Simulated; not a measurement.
**(B,Al)Sb: orderings on the zincblende lattice**

Small ordered supercells, each relaxed with r2SCAN in a plane-wave code; x is the share of Al. They stand for particular orderings, not for the random alloy. All cells are spin-unpolarised, without nuclear motion, and some may be hypothetical.

- AlB3Sb4 (Cm, 8 atoms): it is monoclinic, Cm (No. 8); conventional cell a = 12.899 Å, b = 3.858 Å, c = 6.777 Å, β = 99.7°, 20.78 Å³ an atom. B has 4 Sb at 2.29–2.38 Å; B has 4 Sb at 2.29–2.37 Å; B has 4 Sb at 2.25–2.32 Å; Al has 4 Sb at 2.54–2.61 Å; Sb has 3 B at 2.36–2.37 Å and 1 Al at 2.61 Å; Sb has 4 B at 2.32–2.38 Å; Sb has 3 B at 2.29–2.30 Å and 1 Al at 2.57 Å; Sb has 2 B at 2.25–2.29 Å and 2 Al at 2.54 Å.
- AlB2Sb3 (P3m1, 6 atoms): it is trigonal, P3m1 (No. 156); a = 3.910 Å, c = 9.825 Å in the conventional setting, 21.69 Å³ an atom. Around B lie 4 Sb at 2.29–2.37 Å; around B lie 4 Sb at 2.28–2.37 Å; around Al lie 4 Sb at 2.53–2.67 Å; around Sb lie 4 B at 2.28–2.37 Å; around Sb lie 3 B at 2.37 Å and 1 Al at 2.67 Å; around Sb lie 1 B at 2.29 Å and 3 Al at 2.53 Å.
- AlBSb2 (P-4m2, 4 atoms): space group P-4m2 (No. 115), tetragonal; conventional cell a = 4.006 Å, c = 5.880 Å, 23.60 Å³ an atom. Around B lie 4 Sb at 2.37 Å; around Sb lie 2 B at 2.37 Å and 2 Al at 2.61 Å; around Al lie 4 Sb at 2.61 Å.
- Al2BSb3 (P3m1, 6 atoms): the symmetry is P3m1 (No. 156, trigonal); a = 4.157 Å, c = 10.330 Å in the conventional setting, 25.76 Å³ an atom. B has 4 Sb at 2.29–2.50 Å; Al has 4 Sb at 2.60–2.67 Å; Al has 4 Sb at 2.60–2.65 Å; Sb has 3 B at 2.50 Å and 1 Al at 2.67 Å; Sb has 4 Al at 2.60–2.65 Å; Sb has 1 B at 2.29 Å and 3 Al at 2.60 Å.
- Al3BSb4 (R3m, 8 atoms): it is trigonal, R3m (No. 160); a = 4.215 Å, c = 41.697 Å in the conventional setting, 26.73 Å³ an atom. B has 4 Sb at 2.29–2.53 Å; Al has 4 Sb at 2.62–2.68 Å; Al has 4 Sb at 2.62–2.66 Å; Sb has 3 B at 2.53 Å and 1 Al at 2.68 Å; Sb has 4 Al at 2.62–2.66 Å; Sb has 1 B at 2.29 Å and 3 Al at 2.62 Å.
- Al3BSb4 (P-43m, 8 atoms): it is cubic, P-43m (No. 215); conventional cell a = 5.958 Å, 26.44 Å³ an atom. Around B lie 4 Sb at 2.37 Å; around Sb lie 1 B at 2.37 Å and 3 Al at 2.66 Å; around Al lie 4 Sb at 2.66 Å.

d is direct, i indirect.
```csv
cell,x,volume (Å³/atom),"gap, PBE (eV)","gap, r2SCAN (eV)","gap, HSE06 (eV)"
"AlB3Sb4 (Cm, 8 atoms)",0.250,20.78,0.16 i (Γ → L₂),0.29 i (Γ → L₂),0.69 i (Γ → L₂)
"AlB2Sb3 (P3m1, 6 atoms)",0.333,21.69,none (overlap 0.01),"0.13 i (Γ → (0, 0.417, 1/4))",0.46 i (Γ → M)
"AlBSb2 (P-4m2, 4 atoms)",0.500,23.60,0,0.13 d (Γ),0.56 d (Γ)
"Al2BSb3 (P3m1, 6 atoms)",0.667,25.76,none (overlap 0.13),none (overlap 0.02),0.18 d (Γ)
"Al3BSb4 (R3m, 8 atoms)",0.750,26.73,none (overlap 0.12),none (overlap 0.04),0.20 d (Γ)
"Al3BSb4 (P-43m, 8 atoms)",0.750,26.44,0.05 i (Γ → R),0.21 i (Γ → R),0.58 i (Γ → R)
```

(1) Which of the orderings at x = 0.750 has the lowest r2SCAN energy?

Results:

(1) Al3BSb4 (P-43m, 8 atoms); above it Al3BSb4 (R3m, 8 atoms) by 24 meV an atom.

Spin-orbit coupling is left out, which matters wherever the heavy atoms make up the band edges.

Overlapping bands make a metal at that level, for which these meshes are coarse; small forces, stresses and energy differences are uncertain. A small overlap in a semilocal functional can be an artefact that a hybrid or GW lifts.

Where an edge lies off the special points, it is a point of the mesh or the k point where a search put PBE's edge or least direct gap, reused for the other functionals, whose own edges may lie a little apart.

The meshes of the hybrids are coarse, so their gaps aren't converged to the digits shown.

Wall times with 4 to 8 atoms in the input: PBE band structure (6 runs), 2.3 to 50 s each; r2SCAN single point (6 runs), 1.9 to 67 s each; PBE relaxation (5 runs), 3.1 to 86 s each; r2SCAN relaxation (6 runs), 6.2 s to 3 min each; HSE06 single point (6 runs), 50 s to 7.8 min each. They ran on 2 to 4 threads of various AMD EPYC, Arm Neoverse and Intel Xeon processors (where recorded). Launch command of the longest: `dft run input.yaml --threads 4 --pin off --max-ram 6451MiB --backend cpu --events-out ev --progress --plain --runs-dir out`. The times give a sense of scale, and aren't a controlled comparison. Some hosts were shared, so the times are rough. The program was a development build.
